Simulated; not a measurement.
## Static calculation, MoOF

System: MoOF, 3 atoms in the cell.

Input (lattice in Å, positions in fractions of it; a bare `kind: paw` takes the build's default datasets)
```yaml
crystal:
  lattice:
    - [3.111315, -0.020444, -0.031688]
    - [-1.573363, 2.667537, 0.032552]
    - [-0.052813, 0.032156, 4.954109]
  atoms:
    - { symbol: Mo, position: [0.777659, 0.224154, 0.927184], spin: 3.0 }
    - { symbol: O, position: [1.101764, 0.876151, 1.183946] }
    - { symbol: F, position: [1.432645, 0.520266, 1.682297] }
kpoints:
  mp_grid: { grid: [3, 3, 2] }
hamiltonian:
  xc: pbe
  pseudopotentials: { kind: paw }
  hubbard: { sites: [{ species: Mo, l: d, u_eff: 3.0 }], projectors: atomic }
scf:
  occupations: { method: fermi_dirac, width: 0.15 }
output:
  forces: true
  stress: true
  eigenvalues: true
magnetization:
  spin_polarized: true
```

Theory: PBE+U, plane waves, PAW datasets (generated soft set 1) in a development build.

Results

```
Plane-wave cutoff used : 420 eV
Pressure               : 2.23 GPa
Largest force          : 4.534 eV/Å on Mo1
Smearing term TS       : 1.6 meV/atom
Net moment             : 3.00 μB
Gap on the mesh        : 1.59 eV
Valence electrons      : 27
Irreducible k-points   : 10
CPU time               : of the order of 5 core-seconds on a shared host
```

```
atom  Fx (eV/Å)  Fy (eV/Å)  Fz (eV/Å)  moment (μB)
 Mo1      0.160     -0.586      4.493         1.75
  O2      0.176      0.059     -3.786         0.00
  F3     -0.336      0.528     -0.707         0.08
```
Site moments are counted near each atom and needn't add up to the net moment.

Stress tensor in GPa, compression positive:
```
 12.21  -0.64   2.35
 -0.64   9.04  -2.07
  2.35  -2.07 -14.55
```

The stress includes the program's correction for the finite plane-wave basis.

The k-mesh is coarse, so these values belong to this mesh and can lie far from the converged ones. A gap read on the mesh is an upper bound of this method's gap, since the mesh can miss a band edge. The cell is a model and need not be the structure known for this compound. Spin–orbit coupling is left out; with heavy elements it can shift the gap and split levels by tenths of an eV. With open shells the self-consistent state may not be the lowest one. Semilocal functionals give gaps that mostly lie well below measured ones.
